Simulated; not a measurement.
## MoSi2-type PbCl2: what the numbers say

Level of theory: DFT, PBE, scalar-relativistic, no spin polarisation; plane waves to 420 eV with PAW datasets, Γ-centred 14×14×14 mesh, 0.05 eV Gaussian smearing; PAW files: the program's generated set soft_2.

The start was a prototype's sites filled with these elements. The Crystallography Open Database lists the compound in space group Pnma, so this is a trial structure.

The relaxed structure (symmetry read at 0.01 Å). It takes space group I4/mmm (No. 139, tetragonal). The conventional cell has a = 3.690 Å, b = 3.690 Å, c = 13.599 Å, α = 90.00°, β = 90.00°, γ = 90.00°. Around Pb (site symmetry 4/mmm) lie 8 Cl at 3.08 Å. Around Cl (site symmetry 4mm) lie 4 Pb at 3.08 Å and 1 Cl at 3.27 Å. (Neighbours are counted to 15 % beyond the shortest distance.)

Results at this level of theory:

| Property | Result |
| --- | --- |
| Volume | 30.86 Å³/atom |
| Band gap | 3.08 eV |
| Smallest direct gap | 3.41 eV |
| Bader charges | Pb 1.25; Cl -0.62 e |
| Formation energy from the elements (0 K, uncorrected) | -1.04 eV/atom |

Task: What kind of gap is it?

Result: It is indirect: 3.08 eV, against 3.41 eV for the smallest direct gap. Within 0.6 eV of the edges the projected states are 94 % Cl 3p at the top of the valence band and 72 % Pb 6p at the bottom of the conduction band. Crossing the gap moves an electron from the anion's filled p shell to the metal's empty orbitals, as in ionic insulators.

Task: What fixes the bond lengths?

Result: Shannon's ionic radii give a check on the bond lengths: Pb²⁺ with 8 neighbours 1.29 Å + Cl⁻ 1.81 Å (six-fold value) = 3.10 Å against a computed mean of 3.08 Å. Sums and bonds agree within 3 %, so ion sizes set the bond lengths.

Bader charges against formal ones: Pb +1.25 (+2), Cl −0.62 (−1). The cations give up 62 % of the formal charge; Bader charges stay under formal ones because the anions' density reaches into the cations' basins, the more so the higher the formal charge and the softer the anion.

Semilocal functionals underestimate band gaps, commonly by a third or more. For elements this heavy, spin–orbit coupling would shift levels and gaps; it isn't included here. The structure is layered, and this functional has no dispersion term, so the layers' spacing is poorly fixed, often too long, and so is what hangs on it.

Timing: the PBE single point behind this (3 atoms in its input) needed 48 s on 2 threads of Arm Neoverse V2, with a peak memory of 1.1 GiB. Launch command: `dft run input.yaml --threads 2 --pin off --max-ram 2662MiB --backend cpu --events-out ev --progress --plain --runs-dir out`. The host was shared, so the time is rough. The program was a development build.
